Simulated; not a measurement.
Two states of TiO

```
Ti O
1.0
     4.52425    2.26212    2.26212
     2.26212    4.52425    2.26212
     2.26212    2.26212    4.52425
Ti O
2 2
Direct
  0.00000 0.00000 0.00000
  0.50000 0.50000 0.50000
  0.25000 0.25000 0.25000
  0.75000 0.75000 0.75000
```

Method: PBE, with U_eff = 3.69 eV on atom 1 d, U_eff = 3.69 eV on atom 2 d (all-electron-ortho-atomic projectors); PAW, plane waves to 420 eV, 7×7×7 Γ-centred mesh, fermi-dirac occupations (width 0.1 eV), atoms fixed.

State A: Ti1 up, Ti2 up (collinear spin). State B: Ti1 up, Ti2 down (collinear spin).

Task: Which state is lower, and how do they differ?

Result: State B is lower by 71.2 meV an atom at zero smearing.

```tsv
state	free energy (meV/atom)	largest moment in a small sphere (μB)	net moment (μB/cell)	gap on mesh (eV)	pressure (GPa)	largest force (eV/Å)
A	71.0	1.43	4.00	0.33	3.4	0.00
B	0.0	1.38	0.00	0.99	-0.3	0.00
```

Origin: a known structure type with other elements, at an estimated volume, so it need not be a known compound. Caveats: the k mesh is coarse if the cell is a metal; the gap is not wide against the smearing.

Of two timed runs behind this (inputs of 4 atoms), the shorter needed 71 s of wall time and the longer 88 s, on one thread (processor not recorded). The program was a development build.
